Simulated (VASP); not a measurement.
Wanted: the native input for a VASP 6.6.1 run.

| Item | Value |
| --- | --- |
| Task | single point |
| Functional | PBEsol |
| Potentials or basis | VASP PAW PBE potentials, release 64 (La, Se) |
| Cutoff | 520 eV |
| k mesh | 14 × 14 × 14 |
| Occupations | gaussian, width 0.15 eV |
| Spin | no spin polarisation |
| Dipole correction | no |
| Further INCAR settings | ALGO = Fast; EDIFF = 1e-07; NBANDS = 16 |

The structure of LaSe lies in POSCAR:

```
LaSe
1.0
    0.0000000000      3.0597638938      3.0597638938
    3.0597638938      0.0000000000      3.0597638938
    3.0597638938      3.0597638938      0.0000000000
La Se
1 1
Direct
    0.4934259585      0.5065740415      0.5065740415
    0.0115633628     -0.0115633628     -0.0115633628
```

The cell was built by a generator and isn't the measured one.

The cell isn't the ideal one: mode 4 frozen in at -0.070 Å, equal normal strain along x, y and z +0.0167.

One way to write it, as run:

INCAR

```
SYSTEM = LaSe
ALGO = Fast
EDIFF = 1E-7
ENCUT = 520
GGA = PS
ISIF = 2
ISMEAR = 0
LASPH = .TRUE.
LCHARG = .TRUE.
LELF = .TRUE.
LREAL = .FALSE.
LVHAR = .TRUE.
LWAVE = .FALSE.
NBANDS = 16
NELM = 100
PREC = Accurate
SIGMA = 0.15
```

KPOINTS

```
k-points
0
G
  14 14 14
  0 0 0
```

Potentials or basis: VASP PAW PBE potentials, release 64 (La, Se).

The run is started by

```bash
$ cat potpaw_PBE.64/La/POTCAR potpaw_PBE.64/Se/POTCAR > POTCAR
$ mpirun -np 1 vasp_std > vasp.out
```

It gave:

```json
{"Pressure": "-3.1 GPa", "Largest force": "0.608 eV/Å", "Band gap on the k mesh": "none (metal or under the smearing width)"}
```

Caveat: the PAW data sets were made with another functional, which shifts forces and pressure a little.

Run time: 3.4 min on 1 thread of Intel(R) Xeon(R) 6975P-C (Granite Rapids), with other jobs on the host, peak memory 0.41 GiB.
